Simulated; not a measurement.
# CsBr under compression and expansion

Space group Fm-3m (No. 225). a = 7.384 Å, b = 7.384 Å, c = 7.384 Å, α = 90.00°, β = 90.00°, γ = 90.00°
```csv
atom,site,symmetry,x,y,z
Cs,4a,m-3m,0.0000,0.0000,0.0000
Br,4b,m-3m,0.5000,0.0000,0.0000
```

The runs use the primitive cell with vectors (0.000, 3.692, 3.692), (3.692, 0.000, 3.692), (3.692, 3.692, 0.000) Å, to which the k mesh refers.

It takes space group Fm-3m (No. 225, cubic). Conventional cell: a = 7.384 Å, b = 7.384 Å, c = 7.384 Å, α = 90.00°, β = 90.00°, γ = 90.00°. Cs (site symmetry m-3m) is surrounded by 6 Br at 3.69 Å. Around Br (site symmetry m-3m) lie 6 Cs at 3.69 Å.

The cell was built from the rocksalt type and relaxed in the same program, and has space group Fm-3m; it needn't be a known or the stable phase.

Spin–orbit coupling is left out, though it moves levels of the heavy atoms by tenths of an eV or more.

All numbers are computed: DFT, PBE, all-electron LAPW, scalar-relativistic; DFT, PBE, PAW with the program's default frozen-core files, scalar-relativistic.

For LAPW: a Γ-centred 10×10×10 k mesh, Fermi–Dirac smearing of 0.03 eV, basis error target 1 meV/atom, no spin polarisation. PAW takes a cutoff of 420 eV at this cell. The runs share mesh, smearing and spin set-up. Plane-wave (PAW) pressures include the program's estimate of the Pulay term.

The cell above is scaled evenly, with fractional coordinates and shape held.

```json
{"V/V(cell)": "0.9500", "V (Å³/atom)": "47.815", "P, LAPW (GPa)": "?", "P, PAW (GPa)": "?", "gap on the k mesh, LAPW (eV)": "?", "free energy over the lowest listed, PAW (meV/atom)": "?"}
{"V/V(cell)": "0.9750", "V (Å³/atom)": "49.073", "P, LAPW (GPa)": "0.31", "P, PAW (GPa)": "0.31", "gap on the k mesh, LAPW (eV)": "4.34", "free energy over the lowest listed, PAW (meV/atom)": "1.3"}
{"V/V(cell)": "1.0000", "V (Å³/atom)": "50.332", "P, LAPW (GPa)": "0.03", "P, PAW (GPa)": "0.03", "gap on the k mesh, LAPW (eV)": "4.28", "free energy over the lowest listed, PAW (meV/atom)": "0.0"}
{"V/V(cell)": "1.0250", "V (Å³/atom)": "51.590", "P, LAPW (GPa)": "-0.22", "P, PAW (GPa)": "-0.22", "gap on the k mesh, LAPW (eV)": "4.22", "free energy over the lowest listed, PAW (meV/atom)": "0.8"}
{"V/V(cell)": "1.0500", "V (Å³/atom)": "52.848", "P, LAPW (GPa)": "-0.42", "P, PAW (GPa)": "-0.42", "gap on the k mesh, LAPW (eV)": "4.16", "free energy over the lowest listed, PAW (meV/atom)": "3.3"}
```

Question: Fill in the row V/V(cell) = 0.9500.

Answer: P, LAPW (GPa) = 0.64, P, PAW (GPa) = 0.64, gap on the k mesh, LAPW (eV) = 4.41, free energy over the lowest listed, PAW (meV/atom) = 5.0.

Question: What do Birch–Murnaghan fits to the pressures give?

Answer: LAPW: V0 = 50.46 Å³/atom, B0 = 10 GPa, B0′ = 5.1; PAW: V0 = 50.46 Å³/atom, B0 = 10 GPa, B0′ = 5.1.

PAW's V0 lies 0.00 % from the all-electron value and its B0 0.0 %. Symmetry fixes shape and coordinates here, so this is the relaxed modulus.

Time and hardware: 10 timed runs behind this (inputs of 2 atoms) took 5.3 to 17 s of wall time each (median 9.6 s), on one thread (processor not recorded). The program was a development build.
